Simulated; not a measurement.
The calculation used DFT PBE, scalar-relativistic, plane waves, PAW. Settings: cutoff 420 eV, Γ-centred meshes spaced at most about 0.3 Å⁻¹ (2π included), Gaussian smearing. No spin polarisation.

All energies are static (0 K, no zero-point motion).

Compare these two cells of Zn4SeS3, each relaxed at this level.

A.

```xyz
8
Lattice="-2.7580 2.7580 5.5128 2.7580 -2.7580 5.5128 2.7580 2.7580 -5.5128" Properties=species:S:1:pos:R:3 pbc="T T T"
Zn    1.4239   -1.4239    6.9269
Zn    1.3341    1.3341   -1.4140
Zn   -1.4239    1.4239    6.9269
Zn    1.4239    1.4239    4.0988
Se    0.0000    0.0000    5.5128
S     0.0000    2.7580    2.7564
S     2.7580    0.0000    2.7564
S     0.0000    0.0000    0.0000
```

B.

```xyz
8
Lattice="3.8952 0.0000 0.0000 -1.9476 3.3734 0.0000 0.0000 0.0000 12.7872" Properties=species:S:1:pos:R:3 pbc="T T T"
Zn    1.9476    1.1245    0.0005
Zn    1.9476    1.1245    6.5383
Zn    0.0000    0.0000    3.1247
Zn    0.0000    0.0000    9.6571
Se    0.0000    0.0000    5.6076
S     1.9476    1.1245    2.3656
S     1.9476    1.1245    8.8921
S     0.0000    0.0000   12.0218
```

Question: Which is lower in energy, and by how much?

Answer: A is lower, by 7 meV/atom. A has Se and S ordered on zinc blende sites, space group I-42m (No. 121), 21.0 Å³/atom and a gap of 1.76 eV on its mesh; B has Se and S ordered on wurtzite sites, space group P3m1 (No. 156), 21.0 Å³/atom and a gap of 1.51 eV. Counting S or Se atoms around Zn (for each partner element, those within 1.25 times its shortest distance or 1.15 times the sum of covalent radii, where it is the nearest in units of that sum or under 1.3), A and B both have Zn 4. Both come from invented guesses.

Kohn–Sham gaps at this level usually fall short of measured ones. Cells relaxed within their symmetry can be saddle points.
